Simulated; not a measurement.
Free-standing sheet of GdSCl:

```
Gd S Cl
1.0
     3.87868    0.00000    0.00000
    -1.93934    3.35904    0.00000
     0.00000    0.00000   32.00000
Gd S Cl
1 1 1
Direct
  0.00000 0.00000 0.50434
  0.33333 0.66667 0.54904
  0.33333 0.66667 0.44662
```

Level of theory: DFT PBE+U+D3(BJ), scalar-relativistic, plane waves, PAW. Plane waves to 420 eV, a k mesh through Γ of 9×9×1 on the computed 3-atom cell and Gaussian smearing (0.02 eV); U_eff Gd 6.00 eV on the f shells (Löwdin-orthogonalised atomic orbitals); collinear spin with starting moments 7.7 0.0 0.0 μB. The sheet is isolated along c (Coulomb cut-off).

Without a field its gap is 2.48 eV.

Q: An external electric field is applied along +c with the atoms held. How do the gap, the energy and the largest force respond?

A: 
```tsv
field (V/Å)	gap	ΔE (meV/cell)	largest force (eV/Å)
-0.20	2.51 eV	-16.2	0.106
+0.10	2.47 eV	3.2	0.053
+0.20	2.46 eV	3.1	0.105
+0.35	2.44 eV	-3.3	0.184
```

All gaps are read on the mesh alone.

The state reached may not be the lowest one. Spin-orbit coupling is left out, which matters for the bands of heavy elements. The sheet is a generated trial structure of the 1H type, which may not exist. An odd k mesh misses the midpoints of the zone's edges, so a slab's gap and band edges read on it can be off.

The energies follow ΔE = −p·F − ½·α·F² with |p| = 0.048 e·Å and α = 0.329 e·Å²/V a cell (4.7 Å³ as a polarisability volume), for clamped atoms.

Wall times with 3 atoms in the input: PBE+U+D3(BJ) single point (4 runs), 20 to 23 s each; PBE+U+D3(BJ) cell relaxation, 35 s. They ran on 4 threads of Intel Xeon at 2.7 GHz. Launch command: `dft run input.yaml --threads 4 --pin off --max-ram 10240MiB --backend cpu --events-out ev --progress --plain --runs-dir out`. Each time covers all that its run computed. The hosts were shared with other jobs. The program was a development build.
